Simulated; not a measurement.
NiF2:

```
Ni F
1.0
     2.54107    1.55926    3.58698
     2.54107   -1.55926    3.58698
     5.08716    0.00000    0.00000
Ni F
2 4
Direct
  0.00000 0.00000 0.00000
  0.50000 0.50000 0.50000
  0.14445 0.14445 0.54345
  0.64445 0.64445 0.04345
  0.35555 0.35555 0.95655
  0.85555 0.85555 0.45655
```

The cell comes from a database or a generator and needn't be the stable form of this composition.

The cell isn't the ideal one: another cell of the same crystal, with 6 atoms.

Base run:

| Quantity | Value |
| --- | --- |
| Program | unnamed code |
| Functional | PBE |
| Potentials or basis | built-in PAW |
| Cutoff | 420 eV (not typed: the program's choice for these potentials) |
| k mesh | 7 × 7 × 5 |
| Occupations | gaussian, width 0.05 eV |
| Spin | collinear spin, antiferromagnetic start |
| Starting moments | [1.0, -1.0, 0.0, 0.0, 0.0, 0.0] μB |

Its results: band gap on the k mesh 1.33 eV; pressure 17.4 GPa; net moment 0.00 μB per cell; site moments Ni +1.59, -1.59; F -0.06, +0.06 μB; largest force 1.849 eV/Å.

**Question.** The run is repeated on the same cell with these changes: functional from PBE to r2SCAN; cutoff from 420 eV (not typed: the program's choice for these potentials) to 500 eV (not typed: the program's choice for these potentials); hubbard terms from none to Ni d U = 2 eV; hubbard projectors from none to ortho-atomic (the default). What comes out?

**Answer.** Band gap on the k mesh 4.28 eV; pressure 12.0 GPa; net moment 0.00 μB per cell; site moments Ni +1.70, -1.70; F -0.04, +0.04 μB; largest force 2.063 eV/Å.

Several settings changed at once, so the effect can't be laid on one alone.

Caveats: odd divisions of the mesh miss points on the zone boundary, where band edges often lie, so the gap on the mesh can be too wide; forces of over 1 eV/Å show positions far from the minimum, so gaps and moduli don't describe the material at rest; so large a pressure means that the cell lies far from this level's equilibrium, or that cutoff or potentials fall short (some runs); the magnetic or orbital state may not be the lowest (some runs); the PAW data sets come from PBE, with cores solved anew for the run's functional, which leaves a small shift of forces and pressure (some runs).

A k mesh can miss the band edges.

Wall times with 6 atoms in the input: PBE single point, 15 s; r2SCAN+U single point, 81 s. They ran on 2 threads of Intel Xeon at 2.7 GHz. Launch command: `dft run input.yaml --threads 2 --pin off --max-ram 5632MiB --backend cpu --events-out ev --progress --plain --runs-dir out`. Each time covers all that its run computed. The hosts were shared, so the times are rough. The program was a development build.
